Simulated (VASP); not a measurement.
# CF in VASP: a series of runs

Runs on CF. Level: PBE+D3(BJ). Tasks: single point, relaxation of the atoms.

Program: VASP 6.6.1. These are calculated values, not measurements. Logs are shortened: lines on timing, memory, paths and dates and some standing lists are left out, and cuts for length are marked.

### Step 1. The undisturbed slab

The cell holds a slab with vacuum, 4 atoms: a = 2.598 Å, b = 2.598 Å, c = 32.000 Å, α = 90.00°, β = 90.00°, γ = 120.00°.

The cell was built by a generator and needn't be a form met in nature.

### Step 2. Single point, PBE+D3(BJ) (biaxial strain +0.040, atoms relaxed)

Contents of INCAR:

```
ALGO = Normal ; DIPOL = 0.5 0.5 0.500
EDIFF = 1E-7 ; ENCUT = 520
GGA = PE ; IDIPOL = 3
ISIF = 2 ; ISMEAR = 0
IVDW = 12 ; LASPH = T
LCHARG = F ; LDIPOL = T
LREAL = F ; LWAVE = F
NBANDS = 19 ; NELM = 100
PREC = Accurate ; SIGMA = 0.02
```

Contents of KPOINTS:

```
k-points
0
Gamma
  12 12 1
```

Contents of POSCAR:

```
CF
1.0
    2.7022291782      0.0000000000      0.0000000000
   -1.3511145891      2.3401991152      0.0000000000
    0.0000000000      0.0000000000     32.0000000000
C F
2 2
Direct
    0.3333333333      0.6666666667      0.5076724960
    0.6666666667      0.3333333333      0.4923275040
    0.3333333333      0.6666666667      0.5504391943
    0.6666666667      0.3333333333      0.4495608057
```

Potentials or basis: VASP PAW PBE potentials, release 64 (C, F).

Launch:

```console
> cat potpaw_PBE.64/C/POTCAR potpaw_PBE.64/F/POTCAR > POTCAR
> mpirun -np 1 vasp_std > vasp.out
```

OUTCAR:

```text
EDIFF = 1E-7
   ENCUT = 520
   GGA = PE
   ISIF = 2
   ISMEAR = 0
   IVDW = 12
   LASPH = T
   LREAL = F
   NELM = 100
   PREC = Accurate
 IVDW          = 12

 ion  position               nearest neighbor table
   1  0.333  0.667  0.508-   3 1.37   2 1.64   2 1.64   2 1.64
   2  0.667  0.333  0.492-   4 1.37   1 1.64   1 1.64   1 1.64
   3  0.333  0.667  0.550-   1 1.37
   4  0.667  0.333  0.450-   2 1.37

  LATTYP: Found a hexagonal cell.
 ALAT       =     2.7022291782
 C/A-ratio  =    11.8420747797

  Lattice vectors:

 A1 = (   2.7022291782,   0.0000000000,   0.0000000000)
 A2 = (  -1.3511145891,   2.3401991152,   0.0000000000)
 A3 = (   0.0000000000,   0.0000000000,  32.0000000000)

Analysis of symmetry for initial positions (statically):
=====================================================================
 Subroutine PRICEL returns:
 Original cell was already a primitive cell.

 Routine SETGRP: Setting up the symmetry group for a
 hexagonal supercell.

 Subroutine GETGRP returns: Found 12 space group operations
 (whereof 12 operations were pure point group operations)
 out of a pool of 24 trial point group operations.

The static configuration has the point symmetry D_3d.

Analysis of symmetry for dynamics (positions and initial velocities):
=====================================================================
 Subroutine PRICEL returns:
 Original cell was already a primitive cell.

 Routine SETGRP: Setting up the symmetry group for a
 hexagonal supercell.

 Subroutine GETGRP returns: Found 12 space group operations
 (whereof 12 operations were pure point group operations)
 out of a pool of 24 trial point group operations.

The dynamic configuration has the point symmetry D_3d.

 Subroutine INISYM returns: Found 12 space group operations
 (whereof 12 operations are pure point group operations),
 and found     1 'primitive' translations

----------------------------------------------------------------------------------------

                                     Primitive cell

  volume of cell :     202.3601

  direct lattice vectors                    reciprocal lattice vectors
     2.702229178  0.000000000  0.000000000     0.370064837  0.213657033  0.000000000
    -1.351114589  2.340199115  0.000000000     0.000000000  0.427314066  0.000000000
     0.000000000  0.000000000 32.000000000     0.000000000  0.000000000  0.031250000

  length of vectors
     2.702229178  2.702229178 32.000000000     0.427314066  0.427314066  0.031250000

  position of ions in fractional coordinates (direct lattice)
     0.333333333  0.666666667  0.507672496
     0.666666667  0.333333333  0.492327504
     0.333333333  0.666666667  0.550439194
     0.666666667  0.333333333  0.449560806

  ion indices of the primitive-cell ions
   primitive index   ion index
                 1           1
                 2           2
                 3           3
                 4           4

----------------------------------------------------------------------------------------

 KPOINTS: k-points

Automatic generation of k-mesh.
 Grid dimensions read from file:
 generate k-points for:   12   12    1

 Generating k-lattice:

  Cartesian coordinates                     Fractional coordinates (reciprocal lattice)
     0.030838736  0.017804753  0.000000000     0.083333333  0.000000000  0.000000000
     0.000000000  0.035609506  0.000000000     0.000000000  0.083333333  0.000000000
     0.000000000  0.000000000  0.031250000     0.000000000  0.000000000  1.000000000

  Length of vectors
     0.035609506  0.035609506  0.031250000

  Shift w.r.t. Gamma in fractional coordinates (k-lattice)
     0.000000000  0.000000000  0.000000000

 Subroutine IBZKPT returns following result:
 ===========================================

 Found     19 irreducible k-points:

 Following reciprocal coordinates:
            Coordinates               Weight
  0.000000  0.000000  0.000000      1.000000
  0.083333  0.000000  0.000000      6.000000
  0.166667  0.000000  0.000000      6.000000
  0.250000  0.000000  0.000000      6.000000
  0.333333 -0.000000  0.000000      6.000000
  0.416667  0.000000  0.000000      6.000000
[... 11 lines left out ...]
  0.333333  0.250000  0.000000     12.000000
  0.333333  0.333333  0.000000      2.000000
   k-points           NKPTS =     19   k-points in BZ     NKDIM =     19   number of bands    NBANDS=     19
   number of dos      NEDOS =    301   number of ions     NIONS =      4
   total plane-waves  NPLWV =  96000
   dimension x,y,z NGX =    20 NGY =   20 NGZ =  240
   dimension x,y,z NGXF=    40 NGYF=   40 NGZF=  480
   ions per type =               2   2
   NGX,Y,Z   is equivalent  to a cutoff of  12.30, 12.30, 12.47 a.u.
   NGXF,Y,Z  is equivalent  to a cutoff of  24.61, 24.61, 24.94 a.u.
 SYSTEM =  unknown system
   PREC   = accura    normal or accurate (medium, high low for compatibility)
   ISTART =      0    job   : 0-new  1-cont  2-samecut
   ICHARG =      2    charge: 1-file 2-atom 10-const
   ISPIN  =      1    spin polarized calculation?
   LNONCOLLINEAR =      F non collinear calculations
   LSORBIT =      F    spin-orbit coupling
   LASPH  =      T    aspherical Exc in radial PAW
   ENCUT  =  520.0 eV  38.22 Ry    6.18 a.u.   5.02  5.02 59.50*2*pi/ulx,y,z
   NELM   =    100;   NELMIN=  2; NELMDL= -5     # of ELM steps
   EDIFF  = 0.1E-06   stopping-criterion for ELM
   LREAL  =      F    real-space projection
   EDIFFG = 0.1E-05   stopping-criterion for IOM
   NSW    =      0    number of steps for IOM
   IBRION =     -1    ionic relax: 0-MD 1-quasi-New 2-CG
   NFREE  =      0    steps in history (QN), initial steepest desc. (CG)
   ISIF   =      2    stress and relaxation
   ISYM   =      2    0-nonsym 1-usesym 2-fastsym
   POTIM  = 0.5000    time-step for ionic-motion
   TEBEG  =    0.0;   TEEND  =   0.0 temperature during run
   PSTRESS=    0.0 pullay stress
   NELECT =      22.0000    total number of electrons
   NUPDOWN=      -1.0000    fix difference up-down
   EMIN   =  10.00;   EMAX   =-10.00  energy-range for DOS
   EFERMI =   0.00;   METHOD = LEGACY
   ISMEAR =     0;   SIGMA  =   0.02  broadening in eV -4-tet -1-fermi 0-gaus
   EFERMI_NEDOS =   21; number of points for ismear=-14 and -15
   IALGO  =     38    algorithm
   IMIX   =      4    mixing-type and parameters
     AMIX     =   0.40;   BMIX     =  1.00
     AMIX_MAG =   1.60;   BMIX_MAG =  1.00
  volume/ion in A,a.u.               =      50.59       341.40
  Fermi-wavevector in a.u.,A,eV,Ry     =   0.781341  1.476521  8.306276  0.610494
  Thomas-Fermi vector in A             =   1.884839
   LORBIT       =      0    0 simple, 1 ext, 2 COOP (PROOUT), +10 PAW based schemes
   GGA     = PE    functional components
   LHFCALC =     F    Hartree Fock is set to
   AEXX    =    0.0000 exact exchange contribution
   IVDW    =    12    specifies the selected vdW correction
   LEPSILON=     F    determine dielectric tensor
   LRPA    =     F    only Hartree local field effects (RPA)
 non-spin polarized calculation
 Gauss-broadening in eV      SIGMA  =   0.02
  energy-cutoff  :      520.00
  volume of cell :      202.36
 maximum number of plane-waves:      5535
 NGX is ok and might be reduce to    20
   NGX =  9   NGY =  9   NGZ =119

 dipolmoment           0.000000      0.000000      0.000000 electrons x Angstroem

 number of electron      21.9999984 magnetization

 dipolmoment           0.000000      0.000000     -0.000000 electrons x Angstroem

 Free energy of the ion-electron system (eV)
  ---------------------------------------------------
  ext. energy  EPLUGINS =         0.00000000
  ---------------------------------------------------
  free energy    TOTEN  =       -25.10762960 eV

  energy without entropy =      -25.10762960  energy(sigma->0) =      -25.10762960

 E-fermi :  -5.9606     XC(G=0):  -2.0729

 val. band max:       -6.1409206940   @ k =   0.0000   0.0000   0.0000
 cond. band min:      -2.9572871576   @ k =   0.0000   0.0000   0.0000
 fundamental gap:      3.1836335365
 Fermi energy:        -5.9606475664

 k-point     1 :       0.0000    0.0000    0.0000
  band No.  band energies     occupation
      1     -31.5072      2.00000
      2     -31.0824      2.00000
      3     -21.6182      2.00000
      4     -14.8770      2.00000
      5     -12.0761      2.00000
      6     -10.5677      2.00000
[... 11 lines left out ...]
     18       1.9790      0.00000
     19       2.3671      0.00000

 k-point     2 :       0.0833    0.0000    0.0000
  band No.  band energies     occupation
      1     -31.4607      2.00000
      2     -31.0504      2.00000
      3     -21.5190      2.00000
      4     -14.8376      2.00000
      5     -12.1342      2.00000
      6     -10.9593      2.00000
[... 11 lines left out ...]
     18       2.1797      0.00000
     19       2.5557      0.00000

 k-point     3 :       0.1667    0.0000    0.0000
  band No.  band energies     occupation
      1     -31.3300      2.00000
      2     -30.9618      2.00000
      3     -21.2222      2.00000
      4     -14.7432      2.00000
      5     -12.3686      2.00000
      6     -11.8829      2.00000
[... 11 lines left out ...]
     18       2.7875      0.00000
     19       3.1155      0.00000

 k-point     4 :       0.2500    0.0000    0.0000
  band No.  band energies     occupation
      1     -31.1435      2.00000
      2     -30.8400      2.00000
      3     -20.7302      2.00000
      4     -14.7310      2.00000
      5     -13.2764      2.00000
      6     -12.4040      2.00000
[... 297 lines left out ...]
     18       6.5205      0.00000
     19       6.8844      0.00000

 k-point    18 :       0.3333    0.2500    0.0000
  band No.  band energies     occupation
      1     -30.6392      2.00000
      2     -30.5801      2.00000
      3     -18.1442      2.00000
      4     -16.8826      2.00000
      5     -14.4635      2.00000
      6     -13.2725      2.00000
[... 11 lines left out ...]
     18       8.2168      0.00000
     19       8.7677      0.00000

 k-point    19 :       0.3333    0.3333    0.0000
  band No.  band energies     occupation
      1     -30.5878      2.00000
      2     -30.5878      2.00000
      3     -17.4057      2.00000
      4     -17.4057      2.00000
      5     -14.8488      2.00000
      6     -13.1153      2.00000
[... 11 lines left out ...]
     18       9.6302      0.00000
     19       9.8442      0.00000

------------------------ aborting loop because EDIFF is reached ----------------------------------------

 vacuum level on the upper side and lower side of the slab       (xc-potential included)        -0.008        -0.008

 Edisp (eV)   -0.27460

 E8    (eV) :    -0.0787

  FORCE on cell =-STRESS in cart. coord.  units (eV):
  Direction    XX          YY          ZZ          XY          YZ          ZX
  --------------------------------------------------------------------------------------
  -------------------------------------------------------------------------------------
  Total      -3.40345    -3.40345     0.98811     0.00000    -0.00000     0.00000
  in kB     -26.94670   -26.94670     7.82333     0.00000    -0.00000     0.00000
  external pressure =      -15.36 kB  Pullay stress =        0.00 kB

 VOLUME and BASIS-vectors are now :
 -----------------------------------------------------------------------------
  energy-cutoff  :      520.00
  volume of cell :      202.36
      direct lattice vectors                 reciprocal lattice vectors
     2.702229178  0.000000000  0.000000000     0.370064837  0.213657033  0.000000000
    -1.351114589  2.340199115  0.000000000     0.000000000  0.427314066  0.000000000
     0.000000000  0.000000000 32.000000000     0.000000000  0.000000000  0.031250000

 POSITION                                       TOTAL-FORCE (eV/Angst)
 -----------------------------------------------------------------------------------
     -0.00000      1.56013     16.24552         0.000000     -0.000000     -0.352215
      1.35111      0.78007     15.75448        -0.000000      0.000000      0.352215
     -0.00000      1.56013     17.61405         0.000000     -0.000000      0.395723
      1.35111      0.78007     14.38595         0.000000      0.000000     -0.395723
 -----------------------------------------------------------------------------------
    total drift:                                0.000000     -0.000000     -0.000000

  FREE ENERGIE OF THE ION-ELECTRON SYSTEM (eV)
  ---------------------------------------------------
  free  energy   TOTEN  =       -25.3822315288 eV

  energy  without entropy=      -25.3822315288  energy(sigma->0) =      -25.38223153

 vacuum level on the upper side and lower side of the slab         1.670         1.670
```

Run time: 92 s. Hardware: 1 thread of Intel Xeon Platinum 8488C (Sapphire Rapids), shared host; peak memory 0.32 GiB.

Results:

* Free energy: -25.3822 eV
* Largest force: 0.396 eV/Å
* Band gap on the k mesh: 3.18 eV, direct
* Dispersion energy per atom: -0.069 eV

Forces in eV/Å, atoms in the order of the input:
```
C    0.000  0.000 -0.352
C    0.000  0.000  0.352
F    0.000  0.000  0.396
F    0.000  0.000 -0.396
```

Levels at points of the mesh, in eV from the valence-band top:
```csv
k point,band 8,band 9,band 10,band 11,band 12,band 13,band 14,band 15
"(0.00, 0.00, 0.00)",-3.31,-3.31,0.00,0.00,3.18,6.91,6.91,7.51
"(0.50, 0.00, 0.00)",-4.37,-3.74,-3.67,-1.30,5.05,8.52,9.06,11.82
```

### Step 3. Relaxation of the atoms, PBE+D3(BJ) (biaxial strain +0.040, atoms relaxed)

Contents of INCAR:

```
ALGO = Normal
DIPOL = 0.5 0.5 0.500
EDIFF = 1E-7
EDIFFG = -0.01
ENCUT = 520
GGA = PE
IBRION = 2
IDIPOL = 3
ISIF = 2
ISMEAR = 0
IVDW = 12
LASPH = T
LCHARG = F
LDIPOL = T
LREAL = F
LWAVE = F
NELM = 100
NSW = 60
PREC = Accurate
SIGMA = 0.02
```

KPOINTS is that of step 2.

Contents of POSCAR:

```
CF
1.0
    2.7022291782      0.0000000000      0.0000000000
   -1.3511145891      2.3401991152      0.0000000000
    0.0000000000      0.0000000000     32.0000000000
C F
2 2
Direct
    0.3333333333      0.6666666667      0.5076911333
    0.6666666667      0.3333333333      0.4923088667
    0.3333333333      0.6666666667      0.5505494306
    0.6666666667      0.3333333333      0.4494505694
```

Potentials or basis: VASP PAW PBE potentials, release 64 (C, F).

Launch:

```console
> cat potpaw_PBE.64/C/POTCAR potpaw_PBE.64/F/POTCAR > POTCAR
> mpirun -np 1 vasp_std > vasp.out
```

It took 3.4 min on 1 thread of Intel Xeon Platinum 8488C (Sapphire Rapids), shared host; peak memory 0.33 GiB.

The run converged. Its results:

```
Free energy                  : -25.3866 eV
Energy gained by relaxing    : 0.6 meV/atom
Ionic steps                  : 4
Largest force after relaxing : 0.010 eV/Å
Band gap on the k mesh       : 3.15 eV, direct
Dispersion energy per atom   : -0.069 eV
```

Forces in eV/Å, atoms in the order of the input:
```
C    0.000  0.000 -0.009
C    0.000  0.000  0.009
F    0.000  0.000 -0.010
F    0.000  0.000  0.010
```

The path:
| step | energy change (eV) | largest force (eV/Å) | pressure (GPa) |
| --- | --- | --- | --- |
| 1 | 0.0000 | 0.3203 | -1.65 |
| 2 | 0.0126 | 0.9065 | -2.18 |
| 3 | -0.0023 | 0.0458 | -1.80 |
| 4 | -0.0024 | 0.0100 | -1.86 |

Final structure:
```
C F
1.0
     2.70223    0.00000    0.00000
    -1.35111    2.34020    0.00000
     0.00000    0.00000   32.00000
C F
2 2
Cartesian
  0.0000 1.5601 16.2432
  1.3511 0.7801 15.7568
  0.0000 1.5601 17.6233
  1.3511 0.7801 14.3767
```

Levels at points of the mesh, in eV from the valence-band top:
| k point | band 8 | band 9 | band 10 | band 11 | band 12 | band 13 | band 14 | band 15 |
| --- | --- | --- | --- | --- | --- | --- | --- | --- |
| (0.00, 0.00, 0.00) | -3.14 | -3.14 | 0.00 | 0.00 | 3.15 | 6.93 | 6.93 | 7.63 |
| (0.50, 0.00, 0.00) | -4.25 | -3.65 | -3.51 | -1.27 | 5.06 | 8.36 | 8.94 | 11.88 |
